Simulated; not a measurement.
Trial structures of ErBi: starts and ends

Level of theory: DFT PBE, scalar-relativistic, plane waves, PAW, and for the lanthanide a 4f-in-core norm-conserving potential. Settings: cutoff 770 eV, Γ-centred meshes spaced at most about 0.3 Å⁻¹, and about 0.25 Å⁻¹ or finer for metals (2π included), Gaussian smearing. No spin polarisation in the final relaxations.

Each guess was relaxed in cell and atoms at zero pressure, within the symmetry of its start. These are static total energies at zero pressure. Coordination counts all near atoms (those within 1.25 times the shortest distance at each site; a plus sign parts nearer from farther groups).

```json
{"guess": "1", "made from": "random cell", "start group": "Fd-3m", "V start (Å³/atom)": "26.5", "end group": "Fd-3m (NaTl (B32))", "V end (Å³/atom)": "29.5", "coordination at the end": "Er 8+6, Bi 8+6", "gap on mesh (eV)": "0", "E over the lowest end (meV/atom)": "689"}
{"guess": "2", "made from": "SmSb type", "start group": "Fm-3m", "V start (Å³/atom)": "29.6", "end group": "Fm-3m (rock salt)", "V end (Å³/atom)": "30.9", "coordination at the end": "Er 6, Bi 6", "gap on mesh (eV)": "0", "E over the lowest end (meV/atom)": "0"}
{"guess": "3", "made from": "TePd type", "start group": "P6_3/mmc", "V start (Å³/atom)": "24.4", "end group": "P6_3/mmc (nickel arsenide)", "V end (Å³/atom)": "31.8", "coordination at the end": "Er 6+2, Bi 6", "gap on mesh (eV)": "0", "E over the lowest end (meV/atom)": "32"}
{"guess": "4", "made from": "TmAg type", "start group": "Pm-3m", "V start (Å³/atom)": "28.1", "end group": "?", "V end (Å³/atom)": "?", "coordination at the end": "?", "gap on mesh (eV)": "?", "E over the lowest end (meV/atom)": "?"}
```

Guess 4 as it starts:

```cif
data_structure
_symmetry_space_group_name_H-M 'Pm-3m'
_symmetry_Int_Tables_number 221
_cell_length_a 3.8284
_cell_length_b 3.8284
_cell_length_c 3.8284
_cell_angle_alpha 90.000
_cell_angle_beta 90.000
_cell_angle_gamma 90.000
_cell_volume 56.11
loop_
_atom_site_label
_atom_site_type_symbol
_atom_site_symmetry_multiplicity
_atom_site_Wyckoff_symbol
_atom_site_fract_x
_atom_site_fract_y
_atom_site_fract_z
_atom_site_occupancy
Er1 Er 1 b 0.50000 0.50000 0.50000 1
Bi1 Bi 1 a 0.00000 0.00000 0.00000 1
```

Q: Predict the end of this guess and its energy over the lowest end.

A: It ends in the caesium chloride type, space group Pm-3m (No. 221), with a = 3.861 Å, 28.8 Å³/atom and no gap. It lies 278 meV/atom over the lowest end, above guess 3 and below guess 1. Counting all near atoms, this end has Er 8+6, Bi 8+6 and the lowest (guess 2) has Er 6, Bi 6.

```cif
data_structure
_symmetry_space_group_name_H-M 'P 1'
_symmetry_Int_Tables_number 1
_cell_length_a 3.8607
_cell_length_b 3.8607
_cell_length_c 3.8607
_cell_angle_alpha 90.000
_cell_angle_beta 90.000
_cell_angle_gamma 90.000
_cell_volume 57.54
loop_
_atom_site_label
_atom_site_type_symbol
_atom_site_fract_x
_atom_site_fract_y
_atom_site_fract_z
_atom_site_occupancy
Er1 Er 0.50000 0.50000 0.50000 1
Bi1 Bi 0.00000 0.00000 0.00000 1
```

Energies over the elements count from the elements' standard structures at the same level, with no fitted energy shifts.

Q: Is the lowest end bound against the elements?

A: Yes: its formation energy is −0.83 eV/atom. It lies below the elements, which doesn't yet make it stable against other compounds or structures.

These runs have no spin–orbit coupling, which can matter for Bi. Cells relaxed within their symmetry can be saddle points. The part of the Crystallography Open Database at hand lists ErBi in space group No. 225; sharing a group (Fm-3m) doesn't make a cell the listed structure. Some types were kept out of the candidates beforehand, so the set may lack a known form.

The lanthanide is trivalent by construction, without f bands, f moments or other valences. The reference runs of the other elements, and any phases without the lanthanide, used 420 eV, which shifts energies against them by under 10 meV/atom. The lanthanide's reference is the lowest of its hcp, dhcp and fcc cells.

Run times: 4 of the runs behind this (PBE cell relaxation; inputs of 2 to 4 atoms) took 71 s to 2.8 min of wall time each, on one thread of Arm Neoverse V1. Launch command: `dft run input.yaml --threads 1 --pin off --max-ram 2560MiB --backend cpu --events-out ev --progress --plain --runs-dir out`. The hosts were shared, and the program was a development build.
